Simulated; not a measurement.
An input:

```yaml
crystal:
  lattice:
    - [3.7425949863, 0.0, 0.0]
    - [-1.8712974932, 3.2411823342, 0.0]
    - [0.0, 0.0, 12.2756999596]
  atoms:
    - { symbol: Ca, position: [0.0, 0.0, 0.0] }
    - { symbol: Ca, position: [0.0, 0.0, 0.5] }
    - { symbol: Ca, position: [0.3333333333, 0.6666666667, 0.25] }
    - { symbol: Ca, position: [0.6666666667, 0.3333333333, 0.75] }
hamiltonian:
  xc: pbe
  pseudopotentials:
    kind: paw
    paw:
      Ca: "pseudopotentials/Ca.paw"
basis:
  ecutwfc: 420
  fft_grid_basis: typed
kpoints:
  mp_grid: { grid: [11, 11, 3], shift: [0, 0, 0] }
magnetization:
  spin_polarized: false
scf:
  occupations: { method: fermi_dirac, width: 0.1 }
  lower_state_search: "off"
output:
  stress: true
```

Output

```
Engine: dft, x86_64-unknown-linux-gnu
Pseudopotentials: kind: paw
Pseudopotential: Ca, paw, valence charge 10, recommended cutoff 420 eV (normal) 
Functional definition: PBE
  parameter kappa = 0.804
  parameter beta = 0.06672455060314922
  exchange = pbe_x(kappa = kappa, mu = beta*pi^2/3)
  correlation = pbe_c(beta = beta)
Crystal: 4 atoms, lattice volume = 148.910 Å³
Basis set: ecut = 420 eV, 2921 PW (Γ)
Bands: 24, of which v1, the nominal top of the filled ones, is band 20 counted from 1 (19 counted from 0)
Symmetry: 24 space group operations
Space group: P63/mmc (ITA 194), of the structure as read, at distance tolerance 5.3e-5 Å
k-points: 32 of 363
Non-local potential: Ca, projectors of the file, l = 0: 3, l = 1: 2, l = 2: 2
PAW form: soft (Blöchl's): semilocal exchange-correlation on the pseudo side does not see the compensation charge
PAW one-centre angular grid: Ca, 110 points (default); XC on 64 Gauss nodes
Initial density: superposition of atomic densities (neutral atoms: chi_scale 0, normalization atom), corrected by the library's trained network
Initial wavefunctions: pseudopotential atomic-orbital guess
Functional: x = pbe(κ = 0.804, μ = 0.2195149727645171), c = pbe(β = 0.06672455060314922)
SCF iter   1: F=—  HF=-7267.352913 eV  |F-HF|=—  |Δ(HF+E_count)|=         —  Δρ=1.25e-3  dr2=3.27e-3  ethr=1.77e-3  ⟨swp⟩=8.0  Hψ=8078  notcnv=0
automatic band count: the SCF goes on with 28 bands, as 24 were too few: the levels above may hold too much charge
SCF iter   2: F=—  HF=-7267.354843 eV  |F-HF|=—  |Δ(HF+E_count)|=   1.93e-3  Δρ=7.68e-4  dr2=1.33e-3  ethr=8.17e-6  ⟨swp⟩=2.7  Hψ=1654  notcnv=0
SCF iter   3: F=—  HF=-7267.355071 eV  |F-HF|=—  |Δ(HF+E_count)|=   2.28e-4  Δρ=1.84e-4  dr2=1.06e-4  ethr=3.34e-6  ⟨swp⟩=1.9  Hψ=1003  notcnv=0
SCF iter   4: F=—  HF=-7267.355046 eV  |F-HF|=—  |Δ(HF+E_count)|=   2.45e-5  Δρ=6.64e-5  dr2=6.45e-6  ethr=2.66e-7  ⟨swp⟩=1.8  Hψ=960  notcnv=0
SCF iter   5: F=—  HF=-7267.355052 eV  |F-HF|=—  |Δ(HF+E_count)|=   5.29e-6  Δρ=1.68e-5  dr2=5.37e-7  ethr=1.61e-8  ⟨swp⟩=2.1  Hψ=1084  notcnv=0
SCF iter   6: F=-7267.355052 eV  HF=-7267.355052 eV  |F-HF|=1.06e-8  |Δ(HF+E_count)|=  5.65e-10  Δρ=4.96e-6  dr2=6.07e-8  ethr=2.50e-10  ⟨swp⟩=4.2  Hψ=2933  notcnv=0
SCF 1 converged in 6 iterations: F = -7267.355052 eV  dr2 = 6.07e-8
SCF converged after 6 iterations
Free energy (F): -7267.355052 eV
Harris-Foulkes:  -7267.355052 eV  (|F-HF|=1.06e-8)
Internal energy: -7267.193698 eV  (E = F + TS)
E sigma→0 (E₀):  -7267.274375 eV
Entropy (-TS):   -0.161354 eV (-40.339 meV/atom)
Fermi energy:    5.888770 eV
--- Per-component energies (eV) ---
  E_band       = -654.783278
  E_kinetic    = 1107.808340
  E_local      = -3241.295551  (includes V_loc(G=0)·N_el)
  E_nonlocal   = 255.503943
  E_hartree    = 1080.960853
  E_xc         = -545.773423
  E_vxc        = -680.494349  (∫ρ·V_xc dr)
  E_paw        = -3433.297158  (= ΣΔE_a)
  E_vpaw       = -258.235421  (= ΣTr[D̂ρ^β])
  E_aug_tail   = -0.000025  (compensation charges beyond the density's cutoff)
  E_ewald      = -2491.100676
  E_smearing   = -0.161354  (= −TS)
  E_closure    = 0.000000  (closes the sum)
  Σ components = -7267.355052   (vs F -7267.355052, Δ=0.00e0)
--- Stress (GPa, compression-positive) ---
        2.704147       0.000000       0.000000
        0.000000       2.704147       0.000000
        0.000000       0.000000       2.836160
  P = ⅓ Tr σ = 2.7482 GPa (27.482 kbar)
```

Launched by

```sh
dft run input.yaml --threads 1 --pin off --max-ram 3584MiB --backend cpu --events-out ev --progress --plain --runs-dir out
```

On 1 thread of Intel(R) Xeon(R) Platinum 8259CL CPU @ 2.50GHz (Skylake/Cascade Lake) (shared host) this took about 9.8 s of wall time and 8.7 s of CPU time.
